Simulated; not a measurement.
## Calculated with an electronic-structure code: ThCo2, single run

The command:

```bash
dft run input.yaml --threads 1 --pin off --max-ram 2560MiB --backend cpu --events-out ev --progress --plain --runs-dir out
```

Input:

```yaml
crystal:
  lattice:
    - [0.0, 3.986275, 0.0]
    - [3.986275, 0.0, 0.0]
    - [1.993137, 1.993137, -4.847105]
  atoms:
    - { symbol: Co, position: [0.75, 0.25, 0.5] }
    - { symbol: Co, position: [0.25, 0.75, 0.5] }
    - { symbol: Th, position: [0.0, 0.0, 0.0] }
  symmetry: { tolerance: 0.0003 }
kpoints:
  mp_grid: { grid: [5, 5, 5], shift: [0, 0, 0] }
magnetization:
  spin_polarized: false
scf:
  occupations: { method: fermi_dirac }
hamiltonian:
  pseudopotentials: { kind: paw }
  xc: pbe
basis:
  ecutwfc: 420
  xc_grid: 1
output:
  forces: true
  stress: true
  eigenvalues: true
```

Origin of the cell: a known structure type with other elements, at an estimated volume, so it need not be a known compound.

The smearing width isn't typed, so it takes its default of 0.1 eV.

Output (shortened):

```
Pseudopotentials: kind: paw
Pseudopotential: Co, paw, valence charge 17, recommended cutoff 420 eV (normal), Co.paw
Pseudopotential: Th, paw, valence charge 12, recommended cutoff 420 eV (normal), Th.paw
Functional definition: PBE
  exchange = pbe_x(kappa = kappa, mu = beta*pi^2/3)
  correlation = pbe_c(beta = beta)
Crystal: 3 atoms, lattice volume = 77.022 Å³
Basis set: ecut = 420 eV, 1509 PW (Γ)
Bands: 28, of which v1, the nominal top of the filled ones, is band 23 counted from 1 (22 counted from 0)
Symmetry: 16 space group operations
Space group: I4/mmm (ITA 139), of the structure as read, at distance tolerance 1.3e-3 Å
k-points: 18 of 125
[… 4 lines left out …]
Initial density: superposition of atomic densities (neutral atoms: chi_scale 0, normalization atom), corrected by the library's trained network
Functional: x = pbe(κ = 0.804, μ = 0.219515), c = pbe(β = 0.066725)
SCF iter   1: F=—  HF=-23483.668609 eV  Δρ=7.21e-3  dr2=3.89e-2
SCF iter   2: F=—  HF=-23483.667508 eV  Δρ=2.15e-3  dr2=3.49e-3
SCF iter   3: F=—  HF=-23483.667549 eV  Δρ=6.86e-4  dr2=2.37e-4
SCF iter   4: F=—  HF=-23483.667580 eV  Δρ=2.57e-4  dr2=5.28e-5
SCF iter   5: F=—  HF=-23483.667592 eV  Δρ=8.12e-5  dr2=6.24e-6
SCF iter   6: F=—  HF=-23483.667592 eV  Δρ=4.24e-5  dr2=1.55e-6
SCF iter   7: F=-23483.667592 eV  HF=-23483.667592 eV  Δρ=5.84e-6  dr2=3.58e-8
SCF 1 converged in 7 iterations: F = -23483.667592 eV  dr2 = 3.58e-8
SCF converged after 7 iterations
Free energy (F): -23483.667592 eV
Harris-Foulkes:  -23483.667592 eV  (|F-HF|=8.61e-9)
Internal energy: -23483.374868 eV  (E = F + TS)
E sigma→0 (E₀):  -23483.521230 eV
Entropy (-TS):   -0.292723 eV (-97.574 meV/atom)
Fermi energy:    10.624456 eV
--- Per-component energies (eV) ---
  E_band       = -786.219936
  E_kinetic    = 1119.789313
  E_local      = -8909.866267  (includes V_loc(G=0)·N_el)
  E_nonlocal   = 1077.341931
  E_hartree    = 3769.211453
  E_xc         = -697.157908
  E_vxc        = -574.749779  (∫ρ·V_xc dr)
  E_paw        = -15086.066959  (= ΣΔE_a)
  E_vpaw       = -1037.159164  (= ΣTr[D̂ρ^β])
  E_aug_tail   = 0.000153  (compensation charges beyond the density's cutoff)
  E_ewald      = -4756.626584
  E_smearing   = -0.292723  (= −TS)
  Σ components = -23483.667592   (vs F -23483.667592, Δ=0.00e0)
--- Forces (eV/Å), atoms counted from 1 ---
  atom   1  Co    -0.000000     0.000000     0.000000
  atom   2  Co     0.000000    -0.000000    -0.000000
  atom   3  Th    -0.000000     0.000000     0.000000
  max |Σ_I F_I| component: 3.47e-18 eV/Å
--- Stress (GPa, compression-positive) ---
      -16.904267      -0.000000      -0.000000
       -0.000000     -16.904267      -0.000000
       -0.000000      -0.000000     -21.771336
  P = ⅓ Tr σ = -18.5266 GPa (-185.266 kbar)
```

Caveats: no spin polarisation, so a magnetic state may lie lower; no spin-orbit coupling, though heavy elements are present; the k mesh is coarse if the cell is a metal.

It ran for 2.6 s on 1 thread of Arm Neoverse V1, on a shared host, peak memory 0.35 GiB, from the program's own first density.
